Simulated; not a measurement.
## H started on an O site in anatase TiO2, 108 atoms, charge +1

All numbers come from an electronic-structure code (PAW, plane waves, no spin–orbit coupling) at the single k point (¼, ¼, ¼) without its symmetry partners. The atoms were relaxed with PBEsol in a fixed cell; other functionals are single points on those atoms unless said otherwise. The valence top and gap of the host come from its small cell on a dense mesh, with the band extrema sought between the mesh points, lined up by the mean potential, PBEsol gap 2.10 eV, HSE06 gap 3.65 eV. The charge correction uses an assumed dielectric constant of 40.

Relaxed structure:

```yaml
crystal:
  lattice:
    - [11.31128, 0.00001, -0.00003]
    - [0.00001, 11.31128, -0.00003]
    - [-0.00002, -0.00002, 9.54839]
  atoms:
    - { symbol: Ti, position: [0.99996, 0.00004, 0.99980] }
    - { symbol: Ti, position: [0.00007, 0.33248, 0.99956] }
    - { symbol: Ti, position: [0.00018, 0.66757, 0.99959] }
    - { symbol: Ti, position: [0.33338, 0.00007, 0.99802] }
    - { symbol: Ti, position: [0.33326, 0.33030, 0.99957] }
    - { symbol: Ti, position: [0.33334, 0.66977, 0.99956] }
    - { symbol: Ti, position: [0.66685, 0.00001, 0.99975] }
    - { symbol: Ti, position: [0.66642, 0.33249, 0.99960] }
    - { symbol: Ti, position: [0.66649, 0.66755, 0.99960] }
    - { symbol: Ti, position: [0.00029, 0.16644, 0.25040] }
    - { symbol: Ti, position: [0.99986, 0.49998, 0.24747] }
    - { symbol: Ti, position: [0.00023, 0.83354, 0.25037] }
    - { symbol: Ti, position: [0.33343, 0.16570, 0.25054] }
    - { symbol: Ti, position: [0.33348, 0.50014, 0.24051] }
    - { symbol: Ti, position: [0.33338, 0.83455, 0.25051] }
    - { symbol: Ti, position: [0.66669, 0.16653, 0.25030] }
    - { symbol: Ti, position: [0.66732, 0.50008, 0.24744] }
    - { symbol: Ti, position: [0.66662, 0.83364, 0.25032] }
    - { symbol: Ti, position: [0.16622, 0.99998, 0.74923] }
    - { symbol: Ti, position: [0.16709, 0.33299, 0.75033] }
    - { symbol: Ti, position: [0.16719, 0.66695, 0.75034] }
    - { symbol: Ti, position: [0.50064, 0.00003, 0.74923] }
    - { symbol: Ti, position: [0.49943, 0.33306, 0.75017] }
    - { symbol: Ti, position: [0.49956, 0.66699, 0.75015] }
    - { symbol: Ti, position: [0.83343, 0.00004, 0.74987] }
    - { symbol: Ti, position: [0.83325, 0.33267, 0.75052] }
    - { symbol: Ti, position: [0.83340, 0.66740, 0.75055] }
    - { symbol: Ti, position: [0.16710, 0.16649, 0.49957] }
    - { symbol: Ti, position: [0.15915, 0.49995, 0.50178] }
    - { symbol: Ti, position: [0.16703, 0.83340, 0.49952] }
    - { symbol: Ti, position: [0.49987, 0.16653, 0.49938] }
    - { symbol: Ti, position: [0.50764, 0.50005, 0.50169] }
    - { symbol: Ti, position: [0.49978, 0.83360, 0.49938] }
    - { symbol: Ti, position: [0.83347, 0.16672, 0.49979] }
    - { symbol: Ti, position: [0.83338, 0.50003, 0.50278] }
    - { symbol: Ti, position: [0.83341, 0.83333, 0.49978] }
    - { symbol: O, position: [0.99996, 0.99999, 0.20781] }
    - { symbol: O, position: [0.00231, 0.33396, 0.20814] }
    - { symbol: O, position: [0.00235, 0.66602, 0.20815] }
    - { symbol: O, position: [0.33329, 0.00005, 0.20615] }
    - { symbol: O, position: [0.33332, 0.33269, 0.20787] }
    - { symbol: O, position: [0.33332, 0.66738, 0.20795] }
    - { symbol: O, position: [0.66692, 0.00003, 0.20779] }
    - { symbol: O, position: [0.66458, 0.33396, 0.20808] }
    - { symbol: O, position: [0.66460, 0.66611, 0.20806] }
    - { symbol: O, position: [0.00044, 0.16898, 0.45800] }
    - { symbol: O, position: [0.99978, 0.49993, 0.45870] }
    - { symbol: O, position: [0.00037, 0.83117, 0.45802] }
    - { symbol: O, position: [0.33343, 0.16425, 0.45687] }
    - { symbol: O, position: [0.33338, 0.83604, 0.45686] }
    - { symbol: O, position: [0.66644, 0.16906, 0.45790] }
    - { symbol: O, position: [0.66700, 0.50001, 0.45866] }
    - { symbol: O, position: [0.66637, 0.83113, 0.45786] }
    - { symbol: O, position: [0.99974, 0.16691, 0.04260] }
    - { symbol: O, position: [0.00050, 0.49999, 0.04374] }
    - { symbol: O, position: [0.99978, 0.83311, 0.04260] }
    - { symbol: O, position: [0.33339, 0.16635, 0.04138] }
    - { symbol: O, position: [0.33346, 0.50006, 0.04251] }
    - { symbol: O, position: [0.33335, 0.83376, 0.04139] }
    - { symbol: O, position: [0.66711, 0.16692, 0.04254] }
    - { symbol: O, position: [0.66620, 0.50005, 0.04370] }
    - { symbol: O, position: [0.66711, 0.83317, 0.04254] }
    - { symbol: O, position: [0.99984, 0.99995, 0.79232] }
    - { symbol: O, position: [0.00020, 0.33382, 0.79224] }
    - { symbol: O, position: [0.00030, 0.66625, 0.79224] }
    - { symbol: O, position: [0.33336, 0.00005, 0.79095] }
    - { symbol: O, position: [0.33328, 0.33202, 0.79316] }
    - { symbol: O, position: [0.33335, 0.66796, 0.79321] }
    - { symbol: O, position: [0.66687, 0.99994, 0.79231] }
    - { symbol: O, position: [0.66631, 0.33403, 0.79219] }
    - { symbol: O, position: [0.66637, 0.66605, 0.79219] }
    - { symbol: O, position: [0.16674, 0.16623, 0.29221] }
    - { symbol: O, position: [0.17183, 0.49998, 0.29956] }
    - { symbol: O, position: [0.16667, 0.83370, 0.29219] }
    - { symbol: O, position: [0.50012, 0.16621, 0.29204] }
    - { symbol: O, position: [0.49499, 0.50008, 0.29950] }
    - { symbol: O, position: [0.50004, 0.83378, 0.29201] }
    - { symbol: O, position: [0.83345, 0.16731, 0.29256] }
    - { symbol: O, position: [0.83342, 0.50006, 0.29221] }
    - { symbol: O, position: [0.83341, 0.83259, 0.29254] }
    - { symbol: O, position: [0.16660, 0.00012, 0.95673] }
    - { symbol: O, position: [0.16676, 0.33369, 0.95759] }
    - { symbol: O, position: [0.16685, 0.66636, 0.95762] }
    - { symbol: O, position: [0.50014, 0.00007, 0.95672] }
    - { symbol: O, position: [0.49981, 0.33355, 0.95751] }
    - { symbol: O, position: [0.49989, 0.66655, 0.95753] }
    - { symbol: O, position: [0.83340, 0.00006, 0.95738] }
    - { symbol: O, position: [0.83327, 0.33393, 0.95781] }
    - { symbol: O, position: [0.83337, 0.66616, 0.95779] }
    - { symbol: O, position: [0.16630, 0.00001, 0.54183] }
    - { symbol: O, position: [0.17432, 0.33493, 0.54124] }
    - { symbol: O, position: [0.17432, 0.66507, 0.54117] }
    - { symbol: O, position: [0.50079, 0.00007, 0.54173] }
    - { symbol: O, position: [0.49266, 0.33499, 0.54102] }
    - { symbol: O, position: [0.49263, 0.66513, 0.54105] }
    - { symbol: O, position: [0.83343, 0.00005, 0.54164] }
    - { symbol: O, position: [0.83333, 0.33390, 0.54258] }
    - { symbol: O, position: [0.83344, 0.66618, 0.54250] }
    - { symbol: O, position: [0.16521, 0.16711, 0.70662] }
    - { symbol: O, position: [0.16722, 0.49999, 0.70804] }
    - { symbol: O, position: [0.16534, 0.83285, 0.70662] }
    - { symbol: O, position: [0.50147, 0.16718, 0.70648] }
    - { symbol: O, position: [0.49893, 0.50004, 0.70798] }
    - { symbol: O, position: [0.50137, 0.83293, 0.70650] }
    - { symbol: O, position: [0.83329, 0.16682, 0.70750] }
    - { symbol: O, position: [0.83347, 0.50006, 0.70750] }
    - { symbol: O, position: [0.83332, 0.83321, 0.70745] }
    - { symbol: H, position: [0.33340, 0.49991, 0.45795] }
```

Chemical potentials μ are those of reference phases of the elements at zero temperature by the same functional (the usual solids, diamond for C, grey Sn, and the molecules H2, N2, O2, F2, Cl2, Br2 and S8).

| functional | E(defect) − E(host) − Σ nμ + q·E_VBM (eV) | monopole (eV) | alignment (eV) | formation energy at E_F = VBM (eV) | moment (μB) | wall time, shared host |
| --- | --- | --- | --- | --- | --- | --- |
| PBEsol | 1.57 | 0.05 | -0.04 | 1.58 | 0 (no spin) | 7.9 s on NVIDIA GB200 (relaxation) |
| HSE06 | 0.60 | 0.05 | -0.04 | 0.61 | 0 (no spin) | 43 s on NVIDIA GB200 |

HSE06 one-electron levels near the gap (the ten most localised at most), from the host's valence top, not corrected for the charge's images:

| level (eV) | spin | filling | atoms sharing it | element of the atom with most weight |
| --- | --- | --- | --- | --- |
| -0.29 | both | 2.00 | 42.9 | spread |
| -0.28 | both | 2.00 | 44.6 | spread |
| -0.17 | both | 2.00 | 68.4 | spread |
| -0.15 | both | 2.00 | 62.2 | spread |
| -0.10 | both | 2.00 | 30.2 | H |

All elements are taken at their own reference at once; growth conditions shift these energies, within the limits that competing phases set.

One k point and a cell of this size can leave errors of several tenths of an eV in such numbers.
